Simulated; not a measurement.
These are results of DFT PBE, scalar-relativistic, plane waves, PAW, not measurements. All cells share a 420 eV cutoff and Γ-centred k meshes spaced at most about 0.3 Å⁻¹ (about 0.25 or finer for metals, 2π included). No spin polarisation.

These are static total energies at zero pressure.

Question: Which of these relaxed structures of BeTe4 is the lowest in energy?
A. Space group C2 (No. 5), monoclinic, a = 6.671 Å, b = 5.156 Å, c = 9.039 Å, β = 104.4°. Be has 4 Te at 2.50 Å; around Te on its first site lie 2 Be at 2.50 Å and 1 Te at 2.96 Å; Te on its second site has 1 Te at 2.73 Å and 1 Te at 2.96 Å.
B. Space group P-1 (No. 2), triclinic, a = 5.706 Å, b = 5.842 Å, c = 6.316 Å, α = 97.2°, β = 106.7°, γ = 115.0°. Around Be lie 2 Te at 2.39 Å and 4 Te at 2.85–2.92 Å; Te on a site of symmetry -1 is surrounded by 2 Be at 2.85 Å and 4 Te at 3.04–3.10 Å; around Te on a second site of symmetry -1 lie 2 Be at 2.92 Å and 4 Te at 3.10–3.11 Å; Te on a site of symmetry 1 has 1 Be at 2.39 Å and 3 Te at 3.04–3.11 Å.
C. Space group I-43m (No. 217), cubic, a = 6.620 Å. Be is surrounded by 4 Te at 2.42 Å; around Te lies 1 Be at 2.42 Å.
D. Space group R3 (No. 146), trigonal, a = 7.042 Å, c = 14.858 Å. Be has 3 Te at 2.34 Å; Te on a site of symmetry 1 is surrounded by 1 Be at 2.34 Å and 1 Te at 2.80 Å; Te on a site of symmetry 3 is surrounded by 3 Te at 2.80 Å.
E. Space group R3m (No. 160), trigonal, a = 4.149 Å, c = 30.777 Å. Be is surrounded by 4 Te at 2.47–2.59 Å; Te on its first site is surrounded by 1 Be at 2.59 Å and 3 Te at 3.05 Å; around Te on its second site lie 3 Be at 2.47 Å; Te on its third site has 6 Te at 3.03–3.05 Å; 1 more site not described.

Answer: E. The next of these, A, lies 67 meV/atom higher. Counting Te atoms around Be (those within 1.25 times the shortest such distance or 1.15 times the sum of covalent radii; a plus sign parts nearer from farther groups): E has Be 4; A has Be 4; D has Be 3; B has Be 2+4; C has Be 4. E holds Te–Te nets (shortest 3.03 Å); A holds Te–Te units of three or more atoms (shortest 2.73 Å); D holds Te–Te units of three or more atoms (shortest 2.80 Å) (bonds between like non-metal atoms; other contacts aren't counted). All come from invented guesses.

The k mesh leaves some 4 meV/atom of noise in the energy of each metallic cell. Weakly bound directions are ill-defined at this level, which has no dispersion term (R3m, R3), and this can change margins and order among such cells. Spin–orbit coupling, which can matter for Te, is left out. Cells relaxed within their symmetry can be saddle points. Some structure types and database cells were kept out of the candidates from the start, so a known form may be missing.
